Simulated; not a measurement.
Input and output of a zone-centre phonon calculation by perturbation theory on MgO built on the CsCl prototype (PBEsol). The cell was relaxed beforehand with PBEsol.

```yaml
crystal:
  lattice:
    - [2.633447758, 0.0, 0.0]
    - [0.0, 2.633447758, 0.0]
    - [0.0, 0.0, 2.633447758]
  atoms:
    - { symbol: Mg, position: [0.0, 0.0, 0.0] }
    - { symbol: O, position: [0.5, 0.5, 0.5] }
kpoints:
  mp_grid: { grid: [8, 8, 8] }
hamiltonian:
  xc: pbesol
scf:
  occupations: { method: fixed }
phonons:
  method: dfpt
  dielectric: true
  qpoints: [[0, 0, 0]]
  rigid_motions: translations
```

Some lines of the output have been replaced by numbered gaps.
```
Pseudopotential: Mg, paw, valence charge 10, recommended cutoff 420 eV (normal)
Pseudopotential: O, paw, valence charge 6, recommended cutoff 420 eV (normal)
Functional definition: PBEsol
Crystal: 2 atoms, lattice volume = 18.263 Å³
[1]
[2]
Symmetry: 48 space group operations
k-points: 75 of 512 (irreducible under 8 space group operations, time reversal used)
preconditioner: auto → none  [insulator: Δε(μ)=2.314 eV  ℏωp=24.6 eV]
SCF 1 converged in 7 iterations: F = -2474.395162 eV  dr2 = 2.57e-11
SCF 1 converged in 4 iterations: F = -2474.399813 eV  dr2 = 1.54e-8
WARN: field response: ε∞ stands inside a basis, on 10×10×10 points; the force constants stand on the 8×8×8 k-mesh, whose period is 12.25 times the interband length at k = (0.0000, 0.0000, 0.0000), direct gap 3.482 eV, under 14 […]
Free energy (F): -2474.395162 eV
Fermi energy:    9.961074 eV
--- Per-component energies (eV) ---
  E_band       = -287.913626
  E_kinetic    = 254.209670
  E_local      = -1544.558529
  E_nonlocal   = 143.802272
  E_hartree    = 527.088525
  E_xc         = -103.744519
  E_vxc        = -133.669423
  E_paw        = -433.219007
  E_vpaw       = -61.877271
  E_ewald      = -1318.070162
  E_core_change = 0.094150
--- Phonons (Γ-DFPT): 2 representative perturbations + reference, on 75 of 512 k-points ---
  Γ frequencies (cm⁻¹): 0.00 0.00 0.00 125.83 125.83 125.83
  ε∞ (high-frequency dielectric tensor):
        3.781077     0.000000     0.000000
        0.000000     3.781077     0.000000
        0.000000     0.000000     3.781077
  ε⁰ (static dielectric tensor: ions relaxed, cell fixed):
[3]
  ε⁰ − ε∞ (ionic part):
[4]
  Born effective charges Z* (e; rows j = field, columns β = displacement):
    site 0:
         2.14000    0.00000    0.00000
         0.00000    2.14000    0.00000
         0.00000    0.00000    2.14000
    site 1:
        -2.14000    0.00000    0.00000
         0.00000   -2.14000    0.00000
         0.00000    0.00000   -2.14000
  ε∞ is read to err by 1.2e-2, Z* by 2.0e-2 e
  optical modes at Γ without the LO–TO term, one row a degenerate level:
      ω (cm⁻¹)  modes    IR ((D/Å)²/amu)
        125.83      3            32.8526
  optical modes at Γ + LO–TO along q̂ = [1.0000, 0.0000, 0.0000]:
      ω (cm⁻¹)  modes    IR ((D/Å)²/amu)
        125.83      2            21.9017
        595.04      1            10.9509
  optical modes at Γ + LO–TO along q̂ = [0.0000, 1.0000, 0.0000]: as above
  optical modes at Γ + LO–TO along q̂ = [0.0000, 0.0000, 1.0000]: as above
```

Task: Give the withheld lines. They hold the static tensor, cutoff and plane waves at Γ, the band count.

Result:
```
[1]
Basis set: ecut = 420 eV, 365 PW (Γ)
[2]
Bands: 12, of which v1, the nominal top of the filled ones, is band 8 counted from 1 (7 counted from 0)
[3]
       84.548344     0.000000     0.000000
        0.000000    84.548344     0.000000
        0.000000     0.000000    84.548344
[4]
       80.767267     0.000000     0.000000
        0.000000    80.767267     0.000000
        0.000000     0.000000    80.767267
```

The optical mode at Γ lies at 126 cm⁻¹ without the longitudinal term. With the long-range field the highest mode reaches 595 cm⁻¹. By the program's warning the force constants, and with them frequencies and ε⁰, aren't converged on this mesh. The clamped-ion dielectric constant comes out as 3.78 in all directions. With the ions relaxed, ε⁰ is 85 in all directions. Born charges, averaged over directions: Mg +2.14, O -2.14 e.

Run as `dft run input.yaml --threads 4 --pin off --max-ram 7372MiB --backend cpu --events-out ev --progress --plain --runs-dir out`. Wall time 8.7 s on 4 threads of Arm Neoverse N1, with other jobs on the host, load about 0.9 per core; peak host memory 0.42 GiB.

Note: simulated data, non-magnetic, for a generated structure that need not be the stable one.
